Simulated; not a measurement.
Level of theory: DFT PBE, scalar-relativistic, plane waves, PAW, and for the lanthanide a 4f-in-core norm-conserving potential. Settings: cutoff 690 eV, Γ-centred meshes spaced at most about 0.3 Å⁻¹, and about 0.25 Å⁻¹ or finer for metals (2π included), Gaussian smearing. No spin polarisation.

Each guess is relaxed in cell and atoms at zero pressure, on a coarse mesh first where it starts far from rest and then on a converged one. The steps can't lower the symmetry of the start, but it can rise. Energies are static (0 K, no zero-point motion).

Two unrelaxed guesses for SmBeB4:

Guess 1.

```yaml
crystal:
  lattice:
    - [0.00000, 3.13671, 3.13671]
    - [3.13671, 0.00000, 3.13671]
    - [3.13671, 3.13671, 0.00000]
  atoms:
    - { symbol: Sm, position: [0.75000, 0.75000, 0.75000] }
    - { symbol: Be, position: [0.00000, 0.00000, 0.00000] }
    - { symbol: B, position: [0.37500, 0.37500, 0.87500] }
    - { symbol: B, position: [0.37500, 0.87500, 0.37500] }
    - { symbol: B, position: [0.87500, 0.37500, 0.37500] }
    - { symbol: B, position: [0.37500, 0.37500, 0.37500] }
```

Guess 2.

```yaml
crystal:
  lattice:
    - [3.14473, 0.00000, 0.00000]
    - [-1.57236, 2.72341, 0.00000]
    - [0.00000, 0.00000, 6.89640]
  atoms:
    - { symbol: Sm, position: [0.00000, 0.00000, 0.00000] }
    - { symbol: Be, position: [0.00000, 0.00000, 0.50000] }
    - { symbol: B, position: [0.33333, 0.66667, 0.75960] }
    - { symbol: B, position: [0.33333, 0.66667, 0.24040] }
    - { symbol: B, position: [0.66667, 0.33333, 0.75960] }
    - { symbol: B, position: [0.66667, 0.33333, 0.24040] }
```

Question: Which guess leads to the lower structure, and by how much?

Answer: Guess 2 ends lower, by 0.93 eV/atom. Guess 1: F-43m at 10.3 Å³/atom → F-43m at 11.1 Å³/atom; Guess 2: P6/mmm at 9.8 Å³/atom → P6/mmm at 9.6 Å³/atom. Counting B atoms around Be and Sm (those within 1.25 times the shortest such distance or 1.15 times the sum of covalent radii, 1.27 where that leaves under three; the shortest distance is added where it exceeds 1.18 times the sum of covalent radii), the end of guess 1 has Sm 12, Be 12 from 2.6 Å and the end of guess 2 has Sm 12, Be 12 from 2.3 Å. The end of guess 1 holds B–B units of three or more atoms (shortest 1.77 Å); the end of guess 2 holds B–B nets (shortest 1.80 Å). End of guess 1. Conventional cell: a = 6.425 Å. Sm has 12 B at 2.73 Å and 4 Be at 2.78 Å; Be has 12 B at 2.63 Å and 4 Sm at 2.78 Å; B has 3 B at 1.77 Å, 3 Be at 2.63 Å and 3 Sm at 2.73 Å. End of guess 2. Conventional cell: a = 3.113 Å, c = 6.888 Å. Sm is surrounded by 12 B at 2.76 Å and 6 Sm at 3.11 Å; Be has 12 B at 2.25 Å; B is surrounded by 3 B at 1.80 Å, 3 Be at 2.25 Å, 1 B at 2.71 Å and 3 Sm at 2.76 Å.

Ends held by symmetry can be saddle points.

The lanthanide is trivalent by construction, without f bands, f moments or other valences.
